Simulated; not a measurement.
Method: r2SCAN, no spin polarisation; PAW, plane waves to 500 eV, 5×4×5 (shifted by 0, 0.5, 0 steps) mesh, fermi-dirac occupations (width 0.1 eV), atoms fixed.

Computed maps in the lattice plane spanned by a (left to right, 4.04 Å, 12 points from zero) and c (bottom to top, 4.10 Å, 12 points from zero), 92° apart, at height 0.039 along b. The fields are smooth PAW ones with compensation charges, not the true ones near nuclei.

Valence density. Digits on a logarithmic scale: 0 up to 0.03 e/Å³, each further digit a factor of 1.6, 9 from 1.3 e/Å³ up:
```
999643344799
999544445699
986555666679
655568998666
444689999865
445699999965
445699999864
444689999754
444568997654
775456665557
998544444589
999643444699
```

Problem. The cell is LuPt3. Which atoms lie within 0.2 Å of this plane, and where (fractions of a and c)?

Solution. Pt at (0.53, 0.46), Lu at (1.00, 0.94). The whole cell:
```
Pt Lu
1.0
     4.03752   -0.02941   -0.05987
    -0.02941    4.16805    0.17293
    -0.05987    0.17293    4.10031
Pt Lu
3 1
Direct
  0.00620 0.46136 0.47818
  0.52849 0.03895 0.45722
  0.51848 0.51829 0.99813
  0.99507 0.00165 0.94049
```

Origin: a known structure type with other elements, at an estimated volume, so it need not be a known compound. Caveats: the k mesh is coarse if the cell is a metal; atoms or cell far from equilibrium.

Run time: the run behind this (4 atoms in its input) took 3.2 min on one thread (processor not recorded). The program was a development build.
